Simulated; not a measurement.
The cell below belongs to a search over invented structures; it isn't taken from experiment.

Input and command of a plane-wave DFT calculation:

```yaml
crystal:
  lattice:
    - [5.8537210351, 0.0, 0.0]
    - [0.0, 4.9453278468, 5.0185800607]
    - [0.0, -4.9453278468, 5.0185800607]
  atoms:
    - { symbol: Cs, position: [0.5, 0.2210890222, 0.2210890222] }
    - { symbol: Cs, position: [0.0, 0.741522982, 0.741522982] }
    - { symbol: S, position: [0.5, 0.8534501359, 0.5062643344] }
    - { symbol: S, position: [0.5, 0.5062643344, 0.8534501359] }
    - { symbol: S, position: [0.5, 0.5617737354, 0.5617737354] }
basis:
  ecutwfc: 420
kpoints:
  mp_grid: { grid: [6, 4, 4] }
hamiltonian:
  xc: pbe
scf:
  occupations: { method: gaussian, width: 0.02 }
output:
  forces: true
  stress: true
  eigenvalues: true
relax:
  adjacent_minimum: "off"
  f_tol: 0.01
  max_steps: 80
  cell: { stress_tol: 0.05 }
```

```bash
dft run input.yaml --threads 1 --pin off --max-ram 2560MiB --backend cpu --events-out ev --progress --plain --runs-dir out
```

Processor: Intel(R) Xeon(R) Platinum 8488C (Sapphire Rapids), 1 thread, on a host shared with other jobs.

Question: How long does it run, and how much memory does it take?

Answer: About 3.8 min, peak memory 0.64 GiB. It solves 23 bands at 28 k points (after reduction by symmetry) with about 5133 plane waves (on the last cell), in 123 SCF iterations over 18 ionic steps.
